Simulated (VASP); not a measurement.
PrS:

```
CELL_PARAMETERS angstrom
0.00000 3.40340 3.40340
3.40340 0.00000 3.40340
3.40340 3.40340 0.00000
ATOMIC_POSITIONS crystal
Pr 0.00000 0.00000 0.00000
Pr 0.50000 0.50000 0.50000
S 0.25000 0.25000 0.25000
S 0.75000 0.75000 0.75000
```

The cell comes from a database or a generator and needn't be the stable form of this composition.

Base run:

* Program: VASP 6.6.1
* Functional: PBE
* Potentials or basis: VASP PAW PBE potentials, release 64 (Pr, S)
* Cutoff: 520 eV
* k mesh: 5 × 5 × 5
* Occupations: fermi-dirac, width 0.05 eV
* Spin: collinear spin, random start
* Starting moments: [-1.44, 1.64, 0.0, 0.0] μB

Its results: band gap on the k mesh none (metal or under the smearing width); pressure 9.0 GPa.

Task: After a change of settings the same cell gave: band gap on the k mesh none (metal or under the smearing width); pressure 4.0 GPa. Which change was it?
A. spin from collinear spin, random start to collinear spin, ferromagnetic start; moments at the start from [-1.44, 1.64, 0.0, 0.0] to [2.0, 2.0, 0.0, 0.0]
B. spin from collinear spin, random start to collinear spin, antiferromagnetic start; moments at the start from [-1.44, 1.64, 0.0, 0.0] to [2.0, -2.0, 0.0, 0.0]
C. spin from collinear spin, random start to no spin polarisation; further incar settings from ALGO = Normal; EDIFF = 1e-06; NBANDS = 31 to ALGO = Normal; EDIFF = 1e-06; NBANDS = 27
D. spin from collinear spin, random start to collinear spin, ferrimagnetic start; moments at the start from [-1.44, 1.64, 0.0, 0.0] to [2.0, -1.0, 0.0, 0.0]

Result: C.

Caveats: without U or exact exchange the f levels are misplaced, which can close gaps and shift moments and volumes; the magnetic or orbital state may not be the lowest (some runs); spin-orbit coupling is left out, which moves the levels of the heavy elements (some runs).

Cost: 5 timed runs behind this (PBE single point; inputs of 4 atoms) took 2.4 to 14 min of wall time each (median 3.5 min), on one MPI rank of AMD EPYC 7R13 (Zen 3). Launch command: `mpirun -np 1 vasp_std > vasp.out`. The hosts were shared, so the times are rough.
